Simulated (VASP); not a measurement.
# Zr3B2 (Pm-3m) in VASP: reference runs

How does Zr3B2 come out in PBE? The cell is run as given.

Program: VASP 6.6.1. These are calculated values, not measurements. Logs are shortened: lines on timing, memory, paths and dates and some standing lists are left out, and cuts for length are marked.

### 1 The structure

The structure is cubic, space group Pm-3m (No. 221). Conventional cell: a = 3.611 Å, b = 3.611 Å, c = 3.611 Å, α = 90.00°, β = 90.00°, γ = 90.00°. Zr (site symmetry 4/mmm) has 2 B at 1.81 Å as nearest neighbours. B (site symmetry m-3m) has 12 Zr at 2.55 Å as nearest neighbours. Around B (site symmetry m-3m) lie 6 Zr at 1.81 Å.

The cell was built by a generator and needn't be a form met in nature.

### 2 Single point, PBE

INCAR

```
SYSTEM = Zr3B2
PREC = Accurate
ENCUT = 520
EDIFF = 1E-7
ISMEAR = -1
SIGMA = 0.05
LREAL = .False.
LASPH = .True.
NELM = 80
ALGO = Normal
ISIF = 2
LWAVE = .False.
LCHARG = .True.
GGA = PE
LELF = .True.
LVHAR = .True.
NBANDS = 29
```

KPOINTS

```
Automatic mesh
0
Gamma
  7 7 7
  0 0 0
```

POSCAR

```
Zr3B2
1.0
    3.6107492400      0.0000000000      0.0000000000
    0.0000000000      3.6107492400      0.0000000000
    0.0000000000      0.0000000000      3.6107492400
Zr B
3 2
Direct
    0.5000000000      0.0000000000      0.0000000000
    0.0000000000      0.5000000000      0.0000000000
    0.0000000000      0.0000000000      0.5000000000
    0.5000000000      0.5000000000      0.5000000000
    0.0000000000      0.0000000000      0.0000000000
```

Potentials or basis: VASP PAW PBE potentials, release 64 (Zr_sv, B).

Started as:

```console
$ cat potpaw_PBE.64/Zr_sv/POTCAR potpaw_PBE.64/B/POTCAR > POTCAR
$ mpirun -np 1 vasp_std > vasp.out
```

OUTCAR:

```text
SYSTEM = Zr3B2
   PREC = Accurate
   ENCUT = 520
   EDIFF = 1E-7
   ISMEAR = -1
   LREAL = .False.
   LASPH = .True.
   NELM = 80
   ISIF = 2
   GGA = PE

 ion  position               nearest neighbor table
   1  0.500  0.000  0.000-   5 1.81   5 1.81   4 2.55   2 2.55   3 2.55   4 2.55   2 2.55   4 2.55
                             4 2.55   2 2.55   3 2.55   3 2.55   3 2.55   2 2.55
   2  0.000  0.500  0.000-   5 1.81   5 1.81   4 2.55   1 2.55   3 2.55   4 2.55   1 2.55   3 2.55
                             3 2.55   3 2.55   1 2.55   4 2.55   4 2.55   1 2.55
   3  0.000  0.000  0.500-   5 1.81   5 1.81   4 2.55   1 2.55   1 2.55   2 2.55   2 2.55   2 2.55
                             4 2.55   2 2.55   1 2.55   4 2.55   1 2.55   4 2.55
   4  0.500  0.500  0.500-   1 2.55   2 2.55   3 2.55   1 2.55   2 2.55   1 2.55   3 2.55   1 2.55
                             2 2.55   3 2.55   2 2.55   3 2.55
   5  0.000  0.000  0.000-   1 1.81   2 1.81   3 1.81   3 1.81   2 1.81   1 1.81

  LATTYP: Found a simple cubic cell.
 ALAT       =     3.6107492400

  Lattice vectors:

 A1 = (   3.6107492400,   0.0000000000,   0.0000000000)
 A2 = (   0.0000000000,   3.6107492400,   0.0000000000)
 A3 = (   0.0000000000,   0.0000000000,   3.6107492400)

Analysis of symmetry for initial positions (statically):
=====================================================================
 Subroutine PRICEL returns:
 Original cell was already a primitive cell.

 Routine SETGRP: Setting up the symmetry group for a
 simple cubic supercell.

 Subroutine GETGRP returns: Found 48 space group operations
 (whereof 48 operations were pure point group operations)
 out of a pool of 48 trial point group operations.

The static configuration has the point symmetry O_h .

Analysis of symmetry for dynamics (positions and initial velocities):
=====================================================================
 Subroutine PRICEL returns:
 Original cell was already a primitive cell.

 Routine SETGRP: Setting up the symmetry group for a
 simple cubic supercell.

 Subroutine GETGRP returns: Found 48 space group operations
 (whereof 48 operations were pure point group operations)
 out of a pool of 48 trial point group operations.

The dynamic configuration has the point symmetry O_h .

 Subroutine INISYM returns: Found 48 space group operations
 (whereof 48 operations are pure point group operations),
 and found     1 'primitive' translations

----------------------------------------------------------------------------------------

                                     Primitive cell

  volume of cell :      47.0752

  direct lattice vectors                    reciprocal lattice vectors
     3.610749240  0.000000000  0.000000000     0.276950830  0.000000000  0.000000000
     0.000000000  3.610749240  0.000000000     0.000000000  0.276950830  0.000000000
     0.000000000  0.000000000  3.610749240     0.000000000  0.000000000  0.276950830

  length of vectors
     3.610749240  3.610749240  3.610749240     0.276950830  0.276950830  0.276950830

  position of ions in fractional coordinates (direct lattice)
     0.500000000  0.000000000  0.000000000
     0.000000000  0.500000000  0.000000000
     0.000000000  0.000000000  0.500000000
     0.500000000  0.500000000  0.500000000
     0.000000000  0.000000000  0.000000000

  ion indices of the primitive-cell ions
   primitive index   ion index
                 1           1
                 2           2
                 3           3
                 4           4
                 5           5

----------------------------------------------------------------------------------------

 KPOINTS: Automatic mesh

Automatic generation of k-mesh.
 Grid dimensions read from file:
 generate k-points for:    7    7    7

 Generating k-lattice:

  Cartesian coordinates                     Fractional coordinates (reciprocal lattice)
     0.039564404  0.000000000  0.000000000     0.142857143  0.000000000  0.000000000
     0.000000000  0.039564404  0.000000000     0.000000000  0.142857143  0.000000000
     0.000000000  0.000000000  0.039564404     0.000000000  0.000000000  0.142857143

  Length of vectors
     0.039564404  0.039564404  0.039564404

  Shift w.r.t. Gamma in fractional coordinates (k-lattice)
     0.000000000  0.000000000  0.000000000

 Subroutine IBZKPT returns following result:
 ===========================================

 Found     20 irreducible k-points:

 Following reciprocal coordinates:
            Coordinates               Weight
  0.000000  0.000000  0.000000      1.000000
  0.142857  0.000000  0.000000      6.000000
  0.285714  0.000000  0.000000      6.000000
  0.428571  0.000000  0.000000      6.000000
  0.142857  0.142857  0.000000     12.000000
  0.285714  0.142857  0.000000     24.000000
[... 12 lines left out ...]
  0.428571  0.428571  0.285714     24.000000
  0.428571  0.428571  0.428571      8.000000
   k-points           NKPTS =     20   k-points in BZ     NKDIM =     20   number of bands    NBANDS=     29
   number of dos      NEDOS =    301   number of ions     NIONS =      5
   total plane-waves  NPLWV =  21952
   dimension x,y,z NGX =    28 NGY =   28 NGZ =   28
   dimension x,y,z NGXF=    56 NGYF=   56 NGZF=   56
   ions per type =               3   2
   NGX,Y,Z   is equivalent  to a cutoff of  12.89, 12.89, 12.89 a.u.
   NGXF,Y,Z  is equivalent  to a cutoff of  25.78, 25.78, 25.78 a.u.
 SYSTEM =  Zr3B2
   PREC   = accura    normal or accurate (medium, high low for compatibility)
   ISTART =      0    job   : 0-new  1-cont  2-samecut
   ICHARG =      2    charge: 1-file 2-atom 10-const
   ISPIN  =      1    spin polarized calculation?
   LNONCOLLINEAR =      F non collinear calculations
   LSORBIT =      F    spin-orbit coupling
   LASPH  =      T    aspherical Exc in radial PAW
   ENCUT  =  520.0 eV  38.22 Ry    6.18 a.u.   6.71  6.71  6.71*2*pi/ulx,y,z
   NELM   =     80;   NELMIN=  2; NELMDL= -5     # of ELM steps
   EDIFF  = 0.1E-06   stopping-criterion for ELM
   LREAL  =      F    real-space projection
   EDIFFG = 0.1E-05   stopping-criterion for IOM
   NSW    =      0    number of steps for IOM
   IBRION =     -1    ionic relax: 0-MD 1-quasi-New 2-CG
   NFREE  =      0    steps in history (QN), initial steepest desc. (CG)
   ISIF   =      2    stress and relaxation
   ISYM   =      2    0-nonsym 1-usesym 2-fastsym
   POTIM  = 0.5000    time-step for ionic-motion
   TEBEG  =    0.0;   TEEND  =   0.0 temperature during run
   PSTRESS=    0.0 pullay stress
   NELECT =      42.0000    total number of electrons
   NUPDOWN=      -1.0000    fix difference up-down
   EMIN   =  10.00;   EMAX   =-10.00  energy-range for DOS
   EFERMI =   0.00;   METHOD = LEGACY
   ISMEAR =    -1;   SIGMA  =   0.05  broadening in eV -4-tet -1-fermi 0-gaus
   EFERMI_NEDOS =   21; number of points for ismear=-14 and -15
   IALGO  =     38    algorithm
   IMIX   =      4    mixing-type and parameters
     AMIX     =   0.40;   BMIX     =  1.00
     AMIX_MAG =   1.60;   BMIX_MAG =  1.00
  volume/ion in A,a.u.               =       9.42        63.54
  Fermi-wavevector in a.u.,A,eV,Ry     =   1.576016  2.978238 33.794507  2.483826
  Thomas-Fermi vector in A             =   2.676913
   LORBIT       =      0    0 simple, 1 ext, 2 COOP (PROOUT), +10 PAW based schemes
   GGA     = PE    functional components
   LHFCALC =     F    Hartree Fock is set to
   AEXX    =    0.0000 exact exchange contribution
   IVDW    =     0    specifies the selected vdW correction
   LEPSILON=     F    determine dielectric tensor
   LRPA    =     F    only Hartree local field effects (RPA)
 non-spin polarized calculation
  energy-cutoff  :      520.00
  volume of cell :       47.08
 maximum number of plane-waves:      1309
 NGX is ok and might be reduce to    28
   NGX = 13   NGY = 13   NGZ = 13

 number of electron      42.0000000 magnetization

 Free energy of the ion-electron system (eV)
  ---------------------------------------------------
  ext. energy  EPLUGINS =         0.00000000
  ---------------------------------------------------
  free energy    TOTEN  =       -18.12851785 eV

  energy without entropy =      -18.08978499  energy(sigma->0) =      -18.10915142

 E-fermi :  15.7856     XC(G=0): -14.0572

 val. band max:       15.7790980235   @ k =   0.4286   0.1429   0.0000
 cond. band min:      15.8049025817   @ k =   0.1429   0.1429   0.0000
 fundamental gap:      0.0258045582
 Fermi energy:        15.7855610595

 k-point     1 :       0.0000    0.0000    0.0000
  band No.  band energies     occupation
      1     -32.9906      2.00000
      2     -31.1582      2.00000
      3     -31.1582      2.00000
      4     -13.1692      2.00000
      5     -13.1692      2.00000
      6     -13.1692      2.00000
[... 21 lines left out ...]
     28      20.4194      0.00000
     29      22.2031      0.00000

 k-point     2 :       0.1429    0.0000    0.0000
  band No.  band energies     occupation
      1     -32.9206      2.00000
      2     -31.2521      2.00000
      3     -31.1555      2.00000
      4     -13.0802      2.00000
      5     -13.0802      2.00000
      6     -12.9815      2.00000
[... 21 lines left out ...]
     28      20.9424      0.00000
     29      22.2372      0.00000

 k-point     3 :       0.2857    0.0000    0.0000
  band No.  band energies     occupation
      1     -32.7269      2.00000
      2     -31.4989      2.00000
      3     -31.1495      2.00000
      4     -12.8535      2.00000
      5     -12.8535      2.00000
      6     -12.4595      2.00000
[... 21 lines left out ...]
     28      22.5868      0.00000
     29      22.5868      0.00000

 k-point     4 :       0.4286    0.0000    0.0000
  band No.  band energies     occupation
      1     -32.4868      2.00000
      2     -31.7811      2.00000
      3     -31.1446      2.00000
      4     -12.6313      2.00000
      5     -12.6313      2.00000
      6     -11.7611      2.00000
[... 469 lines left out ...]
     28      21.8684      0.00000
     29      22.8793      0.00000

 k-point    19 :       0.4286    0.4286    0.2857
  band No.  band energies     occupation
      1     -31.9432      2.00000
      2     -31.7691      2.00000
      3     -31.6883      2.00000
      4     -14.8078      2.00000
      5     -11.8759      2.00000
      6     -11.5113      2.00000
[... 21 lines left out ...]
     28      21.9952      0.00000
     29      23.2219      0.00000

 k-point    20 :       0.4286    0.4286    0.4286
  band No.  band energies     occupation
      1     -31.8565      2.00000
      2     -31.7606      2.00000
      3     -31.7606      2.00000
      4     -15.2088      2.00000
      5     -11.8704      2.00000
      6     -11.8431      2.00000
[... 21 lines left out ...]
     28      21.7010      0.00000
     29      22.7003      0.00000

------------------------ aborting loop because EDIFF is reached ----------------------------------------

  FORCE on cell =-STRESS in cart. coord.  units (eV):
  Direction    XX          YY          ZZ          XY          YZ          ZX
  --------------------------------------------------------------------------------------
  -------------------------------------------------------------------------------------
  Total       66.7688353     66.7688353     66.7688353     -0.0000000     -0.0000000      0.0000000
  in kB     2272.4398554   2272.4398554   2272.4398554     -0.0000000     -0.0000000      0.0000000
  external PRESSURE =    2272.4398554 kB  Pullay stress =       0.0000000 kB

 VOLUME and BASIS-vectors are now :
 -----------------------------------------------------------------------------
  energy-cutoff  :      520.00
  volume of cell :       47.08
      direct lattice vectors                 reciprocal lattice vectors
     3.610749240  0.000000000  0.000000000     0.276950830  0.000000000  0.000000000
     0.000000000  3.610749240  0.000000000     0.000000000  0.276950830  0.000000000
     0.000000000  0.000000000  3.610749240     0.000000000  0.000000000  0.276950830

 POSITION                                       TOTAL-FORCE (eV/Angst)
 -----------------------------------------------------------------------------------
      1.80537      0.00000      0.00000         0.000000      0.000000      0.000000
      0.00000      1.80537      0.00000         0.000000      0.000000      0.000000
      0.00000      0.00000      1.80537         0.000000      0.000000      0.000000
      1.80537      1.80537      1.80537         0.000000      0.000000      0.000000
      0.00000      0.00000      0.00000         0.000000      0.000000      0.000000
 -----------------------------------------------------------------------------------
    total drift:                               -0.000000      0.000000     -0.000000

  FREE ENERGIE OF THE ION-ELECTRON SYSTEM (eV)
  ---------------------------------------------------
  free  energy   TOTEN  =       -18.1285178505 eV

  energy  without entropy=      -18.0897849888  energy(sigma->0) =      -18.10915142
```

It took 30 s on 1 thread of Intel Xeon Platinum 8488C (Sapphire Rapids), shared host; peak memory 0.16 GiB.

What came out:

| Item | Value |
| --- | --- |
| Free energy | -18.1285 eV |
| Pressure | 227.2 GPa |
| Band gap on the k mesh | none (metal or under the smearing width) |

Levels at points of the mesh, in eV from the Fermi level:
| k point | band 18 | band 19 | band 20 | band 21 | band 22 | band 23 | band 24 | band 25 |
| --- | --- | --- | --- | --- | --- | --- | --- | --- |
| (0.00, 0.00, 0.00) | -3.29 | -3.29 | 0.88 | 0.88 | 0.88 | 4.12 | 4.12 | 4.12 |

Caveat: the pressure on the cell as given is tens of GPa.
